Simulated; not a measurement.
Method: DFT PBE, scalar-relativistic, plane waves, PAW, and for the lanthanide a 4f-in-core norm-conserving potential. All cells share a 770 eV cutoff and Γ-centred k meshes spaced at most about 0.3 Å⁻¹ (about 0.25 or finer for metals, 2π included). No spin polarisation in the final relaxations.

All energies are static (0 K, no zero-point motion). All come from trial cells, and lower structures may exist.

Question: These unrelaxed guesses for Er3O are each relaxed within their symmetry. Order them by the energy at which they end, lowest first.
A.

```cif
data_structure
_symmetry_space_group_name_H-M 'P-6m2'
_symmetry_Int_Tables_number 187
_cell_length_a 3.3893
_cell_length_b 3.3893
_cell_length_c 8.6146
_cell_angle_alpha 90.000
_cell_angle_beta 90.000
_cell_angle_gamma 120.000
_cell_volume 85.70
loop_
_atom_site_label
_atom_site_type_symbol
_atom_site_symmetry_multiplicity
_atom_site_Wyckoff_symbol
_atom_site_fract_x
_atom_site_fract_y
_atom_site_fract_z
_atom_site_occupancy
Er1 Er 1 e 0.66667 0.33333 0.00000 1
Er2 Er 2 h 0.33333 0.66667 0.27988 1
O1 O 1 a 0.00000 0.00000 0.00000 1
```

B.

```cif
data_structure
_symmetry_space_group_name_H-M 'P4/mmm'
_symmetry_Int_Tables_number 123
_cell_length_a 4.0774
_cell_length_b 4.0774
_cell_length_c 5.1038
_cell_angle_alpha 90.000
_cell_angle_beta 90.000
_cell_angle_gamma 90.000
_cell_volume 84.85
loop_
_atom_site_label
_atom_site_type_symbol
_atom_site_symmetry_multiplicity
_atom_site_Wyckoff_symbol
_atom_site_fract_x
_atom_site_fract_y
_atom_site_fract_z
_atom_site_occupancy
Er1 Er 1 a 0.00000 0.00000 0.00000 1
Er2 Er 2 h 0.50000 0.50000 0.76904 1
O1 O 1 b 0.00000 0.00000 0.50000 1
```

C.

```cif
data_structure
_symmetry_space_group_name_H-M 'P6_3/mcm'
_symmetry_Int_Tables_number 193
_cell_length_a 6.3918
_cell_length_b 6.3918
_cell_length_c 6.2229
_cell_angle_alpha 90.000
_cell_angle_beta 90.000
_cell_angle_gamma 120.000
_cell_volume 220.18
loop_
_atom_site_label
_atom_site_type_symbol
_atom_site_symmetry_multiplicity
_atom_site_Wyckoff_symbol
_atom_site_fract_x
_atom_site_fract_y
_atom_site_fract_z
_atom_site_occupancy
Er1 Er 6 g 0.26000 0.00000 0.25000 1
O1 O 2 b 0.00000 0.00000 0.00000 1
```

Answer: C (ends in P6_3/mcm, 0 meV/atom), A (ends in P-6m2, 0.36 eV/atom), B (ends in P4/mmm, 0.57 eV/atom).

In P-6m2, P4/mmm an odd number of valence electrons (the lanthanide is held trivalent, its 4f shell in the core) allows no gap without spin; another valence of the lanthanide, a larger cell or a magnetic state could open one. A magnetic state wasn't ruled out in cells without spin, among them P-6m2, P4/mmm. Cells relaxed within their symmetry can be saddle points. Some types were kept out of the candidates beforehand, so the set may lack a known form.

The lanthanide is trivalent by construction, without f bands, f moments or other valences.

Run times: 3 of the runs behind this (PBE cell relaxation; inputs of 4 to 8 atoms) needed 2.3 to 4.7 min of wall time each, on one thread of Arm Neoverse V1. Launch command: `dft run input.yaml --threads 1 --pin off --max-ram 2560MiB --backend cpu --events-out ev --progress --plain --runs-dir out`. The hosts were shared with other jobs. The program was a development build.
